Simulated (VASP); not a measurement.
# MoTe₂: A learned difference between two levels of theory, by structures for the difference

MoTe₂, P6_3/mmc (no. 194), 24 atoms in the cell. PBE with D3(BJ), delta-learned machine-learned force field; PAW potentials Te, Mo (PBE set).

| Structures for the difference | Force error with the learned difference (meV/Å) | Force error of the base level alone (meV/Å) | Time for a frame with the difference (s) | Time for a frame at the target level (s) | Time (s) |
|---|---|---|---|---|---|
| 8 | 10.3 | 24.0 | 9.4 | 95.8 | 1817 |
| 30 | 9.3 | 24.0 | 9.8 | 100.2 | 4369 |

## Input of the first row

INCAR.step1:
```
SYSTEM = Te2Mo
  ALGO = Normal
  EDIFF = 1E-6
  ENCUT = 300
  GGA = PE
  IBRION = 11
  ISIF = 2
  ISMEAR = 0
  ISYM = 0
  IVDW = 12
  KPAR = 4
  LASPH = .TRUE.
  LCHARG = .FALSE.
  LREAL = Auto
  LWAVE = .FALSE.
  NCORE = 2
  NELM = 80
  NELMIN = 4
  NSW = 8
  PREC = Normal
  SIGMA = 0.05
```

INCAR.step2, as INCAR.step1 but for:
```
- ENCUT = 300
- LREAL = Auto
- PREC = Normal
+ ENCUT = 380
+ LREAL = .FALSE.
+ PREC = Accurate
```

INCAR.step3:
```
SYSTEM = Te2Mo
  LCHARG = .FALSE.
  LWAVE = .FALSE.
  ML_CTIFOR = 0.002
  ML_ICRITERIA = 0
  ML_LMLFF = .TRUE.
  ML_MODE = select
```

INCAR.step4:
```
SYSTEM = Te2Mo
  LCHARG = .FALSE.
  LWAVE = .FALSE.
  ML_LMLFF = .TRUE.
  ML_MODE = refit
```

INCAR.step7:
```
SYSTEM = Te2Mo
  ALGO = Normal
  EDIFF = 1E-6
  ENCUT = 300
  GGA = PE
  IBRION = 11
  ISIF = 2
  ISMEAR = 0
  ISYM = 0
  IVDW = 12
  KPAR = 4
  LASPH = .TRUE.
  LCHARG = .FALSE.
  LREAL = Auto
  LWAVE = .FALSE.
  ML_LMLFF = .TRUE.
  ML_MODE = delta
  ML_OUTPUT_MODE = 1
  NCORE = 2
  NELM = 80
  NELMIN = 4
  NSW = 8
  PREC = Normal
  SIGMA = 0.05
```

KPOINTS.step1:
```
k-points
0
Gamma
  2 2 1
```

KPOINTS.step2:
```
k-points
0
Gamma
  4 4 2
```

KPOINTS.step3:
```
k-points
0
Gamma
  1 1 1
```

POSCAR.fr.step1:
```
  0.334978116206    0.163726581900    0.376841570842
  0.335735421607    0.673528128589    0.379303495031
  0.828008526527    0.160559984962    0.381964847294
  0.849174780516    0.666794380261    0.378543356554
  0.164353568858    0.345719246960    0.878696069286
  0.165149603520    0.835345612557    0.880064575354
  0.663611782788    0.328397742349    0.879173371233
  0.658110195800    0.821559398688    0.877570384521
  0.341840651450    0.174829520934    0.115948911479
  0.329066882290    0.662053755534    0.121054741712
  0.827106636295    0.172207783894    0.122165045203
  0.837062516336    0.667210309909    0.123422862535
  0.151483619737    0.325647201573    0.622990510187
  0.162045473518    0.847810111412    0.619288701249
  0.662616342264    0.339057247944    0.621239092966
  0.668607832787    0.832426072388    0.616751831920
  0.326387928140    0.174204187614    0.750193899730
  0.328565608295    0.665027074375    0.749993662154
  0.820975001700    0.163931655298    0.749337832877
  0.830729605072    0.663121510055    0.746927846051
  0.166983092188    0.326065717978    0.249087696628
  0.172060627658    0.835115510780    0.245189973739
  0.661826611310    0.328309719924    0.255298129248
  0.669516965065    0.833175834961    0.248489156464

  0.327678023683    0.171430400267    0.381079653482
  0.325735076332    0.677545901520    0.382398110350
  0.842675923803    0.172703465688    0.380722022825
  0.812897120557    0.654488188857    0.378663964752
  0.154578143585    0.322721412079    0.873056045022
  0.177911192651    0.846191650603    0.872550143592
  0.667319571615    0.353955385095    0.876297903064
  0.654902151100    0.833674226530    0.871558196734
  0.335330501266    0.181679522323    0.123323742582
  0.337576233777    0.680540644722    0.123685438047
  0.837270434959    0.153417331494    0.122045392206
  0.823570998866    0.669120003246    0.124427114701
  0.145948773622    0.323671910922    0.615333990027
  0.176182087850    0.837856515564    0.615266549141
  0.660558617694    0.340782248002    0.610427715562
  0.658740757882    0.843026471662    0.620013712712
  0.335429529787    0.169814250220    0.741132451103
  0.320689515153    0.660546317608    0.743024852966
  0.822240380206    0.173333825527    0.747425274519
  0.824935189305    0.675170948418    0.744029304553
  0.166691740921    0.347485790666    0.251901878226
  0.157454318811    0.830916340355    0.251119787761
  0.668423510518    0.323053813799    0.251156469232
  0.652043519007    0.828923688694    0.255440061394

  0.359134569891    0.180630012980    0.385935097861
  0.346578747465    0.682121123342    0.377114644647
  0.851910819750    0.200652255142    0.384265755064
  0.857878155629    0.701134462847    0.389596864837
  0.207106771123    0.373178458630    0.885770623759
  0.204654919094    0.870682795467    0.874673734395
  0.707711879940    0.370249469139    0.875947392885
  0.698309317574    0.864336457308    0.868248173047
  0.366931732347    0.184683821346    0.115701797254
  0.340718166473    0.661688147854    0.128691633321
  0.835730654539    0.174950732819    0.123211475229
  0.872524714721    0.696929223029    0.127043358171
  0.196885526972    0.367510908098    0.613015177357
  0.210142416590    0.873740415135    0.623772786066
  0.700263448016    0.365698309250    0.613112915583
  0.694139206299    0.874974129826    0.620922967589
  0.381385634224    0.225875768099    0.745563040232
  0.353272334383    0.690527405163    0.743508015678
  0.880925345120    0.212912712521    0.746021948362
  0.860869789378    0.699592783907    0.745997795344
  0.178320267391    0.332343140545    0.249007003410
  0.185072441623    0.866437419575    0.254629552546
  0.688832464770    0.360737204418    0.255525810114
  0.688174040587    0.854358044676    0.252696471209

[... 45 lines left out ...]
  0.214162278042    0.324446768078    0.245972550198
  0.212436518336    0.822484705876    0.239040810383
  0.727581186848    0.319410838469    0.247682081885
  0.729923766955    0.822664356533    0.248998199161

  0.292584248328    0.107947375605    0.388693995565
  0.293891250297    0.616518052427    0.380547713709
  0.778935574866    0.104728253100    0.385364249224
  0.785611835164    0.605289780548    0.392464385781
  0.134893085402    0.277451913300    0.883968902083
  0.123457121945    0.772542869218    0.903163518840
  0.620087252094    0.259895247881    0.892111375243
  0.609385065214    0.771945598486    0.902700904046
  0.283901683551    0.109811135877    0.126668458801
  0.283415989855    0.614835279613    0.129270017844
  0.769525648412    0.106818509494    0.130297512587
  0.830237152013    0.627549892485    0.130478825059
  0.103171459365    0.275573650146    0.634442544859
  0.109494485021    0.775174297634    0.633112155951
  0.615295477475    0.259537323708    0.637659141501
  0.614887005105    0.748174815281    0.639031579939
  0.276471909142    0.091953611747    0.759734426661
  0.288700803386    0.605880809676    0.761704659301
  0.786989060572    0.094671087041    0.765027400250
  0.784237831823    0.598072494328    0.772124349480
  0.122261621876    0.264848379882    0.260700085141
  0.124069389299    0.783417988276    0.262198200357
  0.626510248874    0.295733969355    0.255992485687
  0.630780239899    0.775496802970    0.253239745136

  0.333667777184    0.114014252294    0.396061950228
  0.293840329698    0.582794442564    0.391548476295
  0.801558134181    0.083141304961    0.391943944887
  0.810568494068    0.604722816067    0.396541780324
  0.146165275033    0.287784556306    0.894499891187
  0.169919019745    0.773066639947    0.886788539054
  0.636175269275    0.270457304731    0.890301549577
  0.649066693623    0.764048488052    0.892995821300
  0.328649072662    0.084962613683    0.115722179868
  0.303914781118    0.580607078801    0.130781176243
  0.814000186755    0.080327788379    0.139697085005
  0.821375049238    0.597481588057    0.138362703492
  0.166308659053    0.288143981486    0.626445454055
  0.157261289182    0.778980652458    0.623710921839
  0.650049867093    0.267265042440    0.629658909743
  0.654918844863    0.792288423373    0.634378240660
  0.315460342794    0.110648464421    0.751126505546
  0.317901830337    0.604900291085    0.759011328946
  0.833065469795    0.125249310026    0.760731030652
  0.822956119470    0.597398726098    0.760491657786
  0.151265235092    0.245025742873    0.263863411843
  0.154285793570    0.771918492588    0.266120617863
  0.647634043326    0.265100098551    0.266621482546
  0.634451065707    0.748590860810    0.265147888363
```

POSCAR.fr.step2:
```
  0.334978116206    0.163726581900    0.376841570842
  0.335735421607    0.673528128589    0.379303495031
  0.828008526527    0.160559984962    0.381964847294
  0.849174780516    0.666794380261    0.378543356554
  0.164353568858    0.345719246960    0.878696069286
  0.165149603520    0.835345612557    0.880064575354
  0.663611782788    0.328397742349    0.879173371233
  0.658110195800    0.821559398688    0.877570384521
  0.341840651450    0.174829520934    0.115948911479
  0.329066882290    0.662053755534    0.121054741712
  0.827106636295    0.172207783894    0.122165045203
  0.837062516336    0.667210309909    0.123422862535
  0.151483619737    0.325647201573    0.622990510187
  0.162045473518    0.847810111412    0.619288701249
  0.662616342264    0.339057247944    0.621239092966
  0.668607832787    0.832426072388    0.616751831920
  0.326387928140    0.174204187614    0.750193899730
  0.328565608295    0.665027074375    0.749993662154
  0.820975001700    0.163931655298    0.749337832877
  0.830729605072    0.663121510055    0.746927846051
  0.166983092188    0.326065717978    0.249087696628
  0.172060627658    0.835115510780    0.245189973739
  0.661826611310    0.328309719924    0.255298129248
  0.669516965065    0.833175834961    0.248489156464

  0.327678023683    0.171430400267    0.381079653482
  0.325735076332    0.677545901520    0.382398110350
  0.842675923803    0.172703465688    0.380722022825
  0.812897120557    0.654488188857    0.378663964752
  0.154578143585    0.322721412079    0.873056045022
  0.177911192651    0.846191650603    0.872550143592
  0.667319571615    0.353955385095    0.876297903064
  0.654902151100    0.833674226530    0.871558196734
  0.335330501266    0.181679522323    0.123323742582
  0.337576233777    0.680540644722    0.123685438047
  0.837270434959    0.153417331494    0.122045392206
  0.823570998866    0.669120003246    0.124427114701
  0.145948773622    0.323671910922    0.615333990027
  0.176182087850    0.837856515564    0.615266549141
  0.660558617694    0.340782248002    0.610427715562
  0.658740757882    0.843026471662    0.620013712712
  0.335429529787    0.169814250220    0.741132451103
  0.320689515153    0.660546317608    0.743024852966
  0.822240380206    0.173333825527    0.747425274519
  0.824935189305    0.675170948418    0.744029304553
  0.166691740921    0.347485790666    0.251901878226
  0.157454318811    0.830916340355    0.251119787761
  0.668423510518    0.323053813799    0.251156469232
  0.652043519007    0.828923688694    0.255440061394

  0.359134569891    0.180630012980    0.385935097861
  0.346578747465    0.682121123342    0.377114644647
  0.851910819750    0.200652255142    0.384265755064
  0.857878155629    0.701134462847    0.389596864837
  0.207106771123    0.373178458630    0.885770623759
  0.204654919094    0.870682795467    0.874673734395
  0.707711879940    0.370249469139    0.875947392885
  0.698309317574    0.864336457308    0.868248173047
  0.366931732347    0.184683821346    0.115701797254
  0.340718166473    0.661688147854    0.128691633321
  0.835730654539    0.174950732819    0.123211475229
  0.872524714721    0.696929223029    0.127043358171
  0.196885526972    0.367510908098    0.613015177357
  0.210142416590    0.873740415135    0.623772786066
  0.700263448016    0.365698309250    0.613112915583
  0.694139206299    0.874974129826    0.620922967589
  0.381385634224    0.225875768099    0.745563040232
  0.353272334383    0.690527405163    0.743508015678
  0.880925345120    0.212912712521    0.746021948362
  0.860869789378    0.699592783907    0.745997795344
  0.178320267391    0.332343140545    0.249007003410
  0.185072441623    0.866437419575    0.254629552546
  0.688832464770    0.360737204418    0.255525810114
  0.688174040587    0.854358044676    0.252696471209

[... 45 lines left out ...]
  0.214162278042    0.324446768078    0.245972550198
  0.212436518336    0.822484705876    0.239040810383
  0.727581186848    0.319410838469    0.247682081885
  0.729923766955    0.822664356533    0.248998199161

  0.292584248328    0.107947375605    0.388693995565
  0.293891250297    0.616518052427    0.380547713709
  0.778935574866    0.104728253100    0.385364249224
  0.785611835164    0.605289780548    0.392464385781
  0.134893085402    0.277451913300    0.883968902083
  0.123457121945    0.772542869218    0.903163518840
  0.620087252094    0.259895247881    0.892111375243
  0.609385065214    0.771945598486    0.902700904046
  0.283901683551    0.109811135877    0.126668458801
  0.283415989855    0.614835279613    0.129270017844
  0.769525648412    0.106818509494    0.130297512587
  0.830237152013    0.627549892485    0.130478825059
  0.103171459365    0.275573650146    0.634442544859
  0.109494485021    0.775174297634    0.633112155951
  0.615295477475    0.259537323708    0.637659141501
  0.614887005105    0.748174815281    0.639031579939
  0.276471909142    0.091953611747    0.759734426661
  0.288700803386    0.605880809676    0.761704659301
  0.786989060572    0.094671087041    0.765027400250
  0.784237831823    0.598072494328    0.772124349480
  0.122261621876    0.264848379882    0.260700085141
  0.124069389299    0.783417988276    0.262198200357
  0.626510248874    0.295733969355    0.255992485687
  0.630780239899    0.775496802970    0.253239745136

  0.333667777184    0.114014252294    0.396061950228
  0.293840329698    0.582794442564    0.391548476295
  0.801558134181    0.083141304961    0.391943944887
  0.810568494068    0.604722816067    0.396541780324
  0.146165275033    0.287784556306    0.894499891187
  0.169919019745    0.773066639947    0.886788539054
  0.636175269275    0.270457304731    0.890301549577
  0.649066693623    0.764048488052    0.892995821300
  0.328649072662    0.084962613683    0.115722179868
  0.303914781118    0.580607078801    0.130781176243
  0.814000186755    0.080327788379    0.139697085005
  0.821375049238    0.597481588057    0.138362703492
  0.166308659053    0.288143981486    0.626445454055
  0.157261289182    0.778980652458    0.623710921839
  0.650049867093    0.267265042440    0.629658909743
  0.654918844863    0.792288423373    0.634378240660
  0.315460342794    0.110648464421    0.751126505546
  0.317901830337    0.604900291085    0.759011328946
  0.833065469795    0.125249310026    0.760731030652
  0.822956119470    0.597398726098    0.760491657786
  0.151265235092    0.245025742873    0.263863411843
  0.154285793570    0.771918492588    0.266120617863
  0.647634043326    0.265100098551    0.266621482546
  0.634451065707    0.748590860810    0.265147888363
```

6 further input files aren't shown.

Commands (each step's output is kept before the next begins):
```
cat potpaw_PBE.64/Te/POTCAR potpaw_PBE.64/Mo/POTCAR > POTCAR
# POSCAR.fr: 7 further structures after the one in POSCAR, taken evenly from ML_AB
cp INCAR.step1 INCAR
cp KPOINTS.step1 KPOINTS
cp POSCAR.step1 POSCAR
mpirun -np 8 vasp_std < POSCAR.fr > vasp.out
# POSCAR.fr: 7 further structures after the one in POSCAR, taken evenly from ML_AB
cp INCAR.step2 INCAR
cp KPOINTS.step2 KPOINTS
mpirun -np 8 vasp_std < POSCAR.fr > vasp.out
# ML_AB written from the two interactive runs: energies, forces and stresses of the target level less those of the base level
cp INCAR.step3 INCAR
cp KPOINTS.step3 KPOINTS
cp POSCAR.step3 POSCAR
mpirun -np 8 vasp_gam > vasp.out
cp ML_ABN ML_AB
cp INCAR.step4 INCAR
mpirun -np 8 vasp_gam > vasp.out
# POSCAR.test: 7 further structures after the one in POSCAR, taken evenly from XDATCAR of a force-field run
cp INCAR.step1 INCAR
cp KPOINTS.step1 KPOINTS
cp POSCAR.step5 POSCAR
mpirun -np 8 vasp_std < POSCAR.test > vasp.out
# POSCAR.test: 7 further structures after the one in POSCAR, taken evenly from XDATCAR of a force-field run
cp INCAR.step2 INCAR
cp KPOINTS.step2 KPOINTS
mpirun -np 8 vasp_std < POSCAR.test > vasp.out
cp ML_FFN ML_FF
# POSCAR.test: 7 further structures after the one in POSCAR, taken evenly from XDATCAR of a force-field run
cp INCAR.step7 INCAR
cp KPOINTS.step1 KPOINTS
mpirun -np 8 vasp_std < POSCAR.test > vasp.out
```

Changes of the last row against the first:
```
(steps 1 and 2)
- NSW = 8
+ NSW = 30
```

VASP 6.6.1 took 1817 s on 8 cores (Intel Xeon 6975P-C (Granite Rapids)), a shared host.
